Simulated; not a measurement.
Theory: DFT PBE, scalar-relativistic, plane waves, PAW, and for the lanthanide a 4f-in-core norm-conserving potential. All cells share a 770 eV cutoff and Γ-centred k meshes spaced at most about 0.3 Å⁻¹ (about 0.25 or finer for metals, 2π included). No spin polarisation.

Each guess is relaxed in cell and atoms at zero pressure, on a coarse mesh first where it starts far from rest and then on a converged one. The steps can't lower the symmetry of the start, but it can rise. Energies are static (0 K, no zero-point motion).

Two unrelaxed guesses for Rb4ErP:

A.

Space group I4/mmm (No. 139). a = 6.304 Å, b = 6.304 Å, c = 12.970 Å, α = 90.00°, β = 90.00°, γ = 90.00°
```json
{"atom": "Rb", "site": "4d", "symmetry": "-4m2", "x": "0.0000", "y": "0.5000", "z": "0.2500"}
{"atom": "Rb", "site": "4c", "symmetry": "mmm.", "x": "0.0000", "y": "0.5000", "z": "0.0000"}
{"atom": "Er", "site": "2a", "symmetry": "4/mmm", "x": "0.0000", "y": "0.0000", "z": "0.0000"}
{"atom": "P", "site": "2b", "symmetry": "4/mmm", "x": "0.5000", "y": "0.5000", "z": "0.0000"}
```

B.

Space group P4/mmm (No. 123). a = 6.579 Å, b = 6.579 Å, c = 4.937 Å, α = 90.00°, β = 90.00°, γ = 90.00°
```
atom  site  symmetry       x       y       z
  Rb    4k      m.2m  0.7441  0.7441  0.5000
  Er    1c     4/mmm  0.5000  0.5000  0.0000
   P    1d     4/mmm  0.5000  0.5000  0.5000
```

Task: Which guess leads to the lower structure, and by how much?

Result: B ends lower, by 0.85 eV/atom. A: I4/mmm at 43.0 Å³/atom → I4/mmm at 61.4 Å³/atom; B: P4/mmm at 35.6 Å³/atom → P4/mmm at 80.7 Å³/atom. Counting Er or Rb atoms around P (for each partner element, those within 1.25 times its shortest distance or 1.15 times the sum of covalent radii, where it is the nearest in units of that sum or under 1.3; a plus sign parts groups by distance over the sum of covalent radii), the end of A has P 4 and the end of B has P 2+4. End of A. Conventional cell: a = 6.867 Å, c = 15.623 Å. Around Rb on a site of symmetry -4m2 lie 2 Rb at 3.91 Å; around Er lie 4 Rb at 3.43 Å; P has 4 Rb at 3.43 Å; 1 more site not described. End of B. Conventional cell: a = 9.608 Å, c = 5.245 Å. Around Rb lie 1 P at 3.41 Å, 2 Er at 4.30 Å and 4 Rb at 4.79–4.82 Å; Er is surrounded by 2 P at 2.62 Å and 8 Rb at 4.30 Å; around P lie 2 Er at 2.62 Å and 4 Rb at 3.41 Å.

Ends held by symmetry can be saddle points.

The lanthanide is trivalent by construction, without f bands, f moments or other valences.
